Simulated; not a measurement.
All numbers below come from DFT PBE, scalar-relativistic, plane waves, PAW. Settings: cutoff 420 eV, Γ-centred meshes spaced at most about 0.3 Å⁻¹, and about 0.25 Å⁻¹ or finer for metals (2π included), Gaussian smearing. No spin polarisation.

These are static total energies at zero pressure.

Problem. Which of these relaxed structures of BaB is the lowest in energy?
1. Space group P-6m2 (No. 187), hexagonal, a = 4.260 Å, c = 3.634 Å. Ba is surrounded by 6 B at 3.06 Å; B has 6 Ba at 3.06 Å.
2. Space group Pm-3m (No. 221), cubic, a = 3.686 Å. Ba has 8 B at 3.19 Å and 6 Ba at 3.69 Å; around B lie 8 Ba at 3.19 Å and 6 B at 3.69 Å.

Solution. 2. The other, cell 1, lies 158 meV/atom higher. Forms: cell 2 caesium chloride type, Pm-3m; cell 1 tungsten carbide type, P-6m2. Counting B atoms around Ba (those within 1.25 times the shortest such distance or 1.15 times the sum of covalent radii): cell 2 has Ba 8; cell 1 has Ba 6. Both come from invented guesses. The lowest form computed isn't among them: it has space group P6_3/mmc (No. 194), 25.9 Å³/atom and lies 0.69 eV/atom below the best shown. Even the lowest of the cells shown lies +1.04 eV/atom against the elements.

Cells relaxed within their symmetry can be saddle points. Some candidate types were left out of the draw beforehand, so a known form may be missing.
